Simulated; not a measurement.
A relaxed cell of Ti3SnO8 is given with its symmetry left out. The cell was found from a structure generator's guess, not taken from experiment.

Method: DFT PBE, scalar-relativistic, plane waves, PAW. Cutoff 420 eV, Γ-centred mesh, Gaussian smearing, no spin polarisation.

```xyz
12
Lattice="3.0291 0.0000 0.0000 0.0000 6.6412 0.0000 0.0000 0.0000 6.6464" Properties=species:S:1:pos:R:3 pbc="T T T"
Ti    0.0000    0.0000    0.0000
Ti    0.0000    3.3206    3.3232
Ti    1.5145    3.3206    0.0000
Sn    1.5145    0.0000    3.3232
O     0.0000    4.6045    0.0000
O     0.0000    1.3613    3.3232
O     1.5145    3.3206    4.6130
O     1.5145    0.0000    1.2396
O     0.0000    2.0367    0.0000
O     0.0000    5.2799    3.3232
O     1.5145    3.3206    2.0334
O     1.5145    0.0000    5.4068
```

The zero of energy is the elements' standard structures at the same level (O₂ as a molecule); no fitted shifts are applied. The references include grey tin.

Problem. What space group does it have?

Solution. Pmmm (No. 47), with Ti and Sn ordered on rutile sites. Conventional cell: a = 3.029 Å, b = 6.641 Å, c = 6.646 Å. Ti on its first site has 6 O at 1.96–2.04 Å; Ti on its second site has 6 O at 1.96–1.99 Å; around Sn lie 6 O at 2.04–2.08 Å; O on a site of symmetry m2m has 3 Ti at 1.99–2.04 Å; 4 more sites not described.

Problem. How far does it lie from the elements in energy?

Solution. −2.642 eV/atom. It lies below the elements, which doesn't yet make it stable against other compounds or structures.

Problem. Is it a metal?

Solution. No, the gap on the 10×4×4 mesh is 1.77 eV.

The last run used a 10×4×4 mesh (in the run's order of axes) for its 12-atom cell and Gaussian smearing of 0.02 eV. Kohn–Sham gaps at this level usually fall short of measured ones. A structure relaxed within its symmetry needn't be a true minimum.

Wall time of the runs with 12 atoms in the input, where recorded: PBE single point, 6.1 s; PBE cell relaxation (2 runs), 5 to 28 s each. They ran on 4 threads of AMD EPYC 9R45 (Zen 5). Launch command: `dft run input.yaml --threads 4 --pin off --max-ram 8192MiB --backend cpu --events-out ev --progress --plain --runs-dir out`. The times give a sense of scale, and aren't a controlled comparison. The hosts were shared with other jobs. The program was a development build.
